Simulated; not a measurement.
Theory: DFT PBE, scalar-relativistic, plane waves, PAW. All cells share a 420 eV cutoff and Γ-centred k meshes spaced at most about 0.3 Å⁻¹ (about 0.25 or finer for metals, 2π included). No spin polarisation.

These are static total energies at zero pressure.

Two forms of BiSe₄ were relaxed alike.

A.

Space group R-3m:H (No. 166). a = 4.200 Å, b = 4.200 Å, c = 25.525 Å, α = 90.00°, β = 90.00°, γ = 120.00°
```csv
atom,site,symmetry,x,y,z
Bi,3a,-3m,0.0000,0.0000,0.0000
Se,6c,3m,0.6667,0.3333,0.9327
Se,6c,3m,0.3333,0.6667,0.8563
```

B.

Space group R-3m:H (No. 166). a = 4.144 Å, b = 4.144 Å, c = 57.592 Å, α = 90.00°, β = 90.00°, γ = 120.00°
```
atom  site  symmetry       x       y       z
  Bi    6c        3m  0.3333  0.6667  0.9659
  Se    6c        3m  0.6667  0.3333  0.9383
  Se    3a       -3m  0.0000  0.0000  0.0000
  Se    6c        3m  0.0000  0.0000  0.8048
  Se    3b       -3m  0.6667  0.3333  0.8333
  Se    6c        3m  0.0000  0.0000  0.8824
```

Question: Which is lower in energy, and by how much?

Answer: B is lower, by 29 meV/atom. A has space group R-3m (No. 166), 26.0 Å³/atom and no gap on its mesh; B has space group R-3m (No. 166), 28.6 Å³/atom and no gap. In A, Bi is surrounded by 6 Se at 2.97 Å; around Se on its first site lie 3 Bi at 2.97 Å and 3 Se at 3.11 Å; Se on its second site has 3 Se at 2.69 Å and 3 Se at 3.11 Å. In B, around Bi lie 3 Se at 2.87 Å and 3 Se at 3.10 Å; Se on a site of symmetry 3m has 3 Bi at 2.87 Å; Se on a site of symmetry -3m is surrounded by 6 Bi at 3.10 Å; 3 more sites not described. Both come from invented guesses. The lowest form computed isn't among them: it has space group P4/mcc (No. 124), 28.4 Å³/atom and lies 31 meV/atom below the best shown.

The k mesh leaves some 4 meV/atom of noise in the energy of each metallic cell. Weakly bound directions are ill-defined at this level, which has no dispersion term (R-3m at 26.0 Å³/atom, R-3m at 28.6 Å³/atom), and this can change margins and order among such cells. Spin–orbit coupling, which can matter for Bi, is left out. In R-3m at 26.0 Å³/atom an odd number of electrons in the primitive cell allows no gap without spin; a larger cell or a magnetic state could open one. Cells relaxed within their symmetry can be saddle points. Some structure types and database cells were kept out of the candidates from the start, so a known form may be missing.
